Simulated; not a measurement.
A crystal relaxed with r2SCAN in a PAW code has space group F-43m (No. 216) and a = 7.168 Å.

| atom | site | x | y | z |
| --- | --- | --- | --- | --- |
| Xx | 4a | 0.0000 | 0.0000 | 0.0000 |
| Te | 4d | 0.2500 | 0.2500 | 0.7500 |

The r2SCAN gap is indirect, 0.08 eV (W to X), below the direct gap of 0.87 eV at X. With HSE06 the valence top lies at W and the conduction bottom at X, 0.31 eV higher; the smallest vertical gap, at X, is 1.13 eV. Meshes: r2SCAN 6×6×6, HSE06 4×4×4.

**Question.** Which element is Xx?
A. Sn
B. Ti
C. C
D. Zr

**Answer.** A. Xx is Sn: SnTe (zincblende). Around Sn lie 4 Te at 3.10 Å; around Te lie 4 Sn at 3.10 Å.

These are computed values for a spin-unpolarised cell that may be hypothetical; none is a measurement.

No spin-orbit coupling is included; it can move band edges with weight on the heavy atoms by tenths of an eV.

Gaps or overlaps of about a tenth of an eV are at the limit of these meshes: between the points read a gap can be smaller or closed.

The meshes of the hybrids are coarse, so their gaps aren't converged to the digits shown.

Run times: 7 timed runs behind this (inputs of 2 atoms) needed 2.3 to 47 s of wall time each (median 11 s), on 2 threads of Arm Neoverse V1. For example: r2SCAN single point, 4.9 s; HSE06 single point, 47 s. The times give a sense of scale, and aren't a controlled comparison. The hosts were shared with other jobs. The program was a development build.
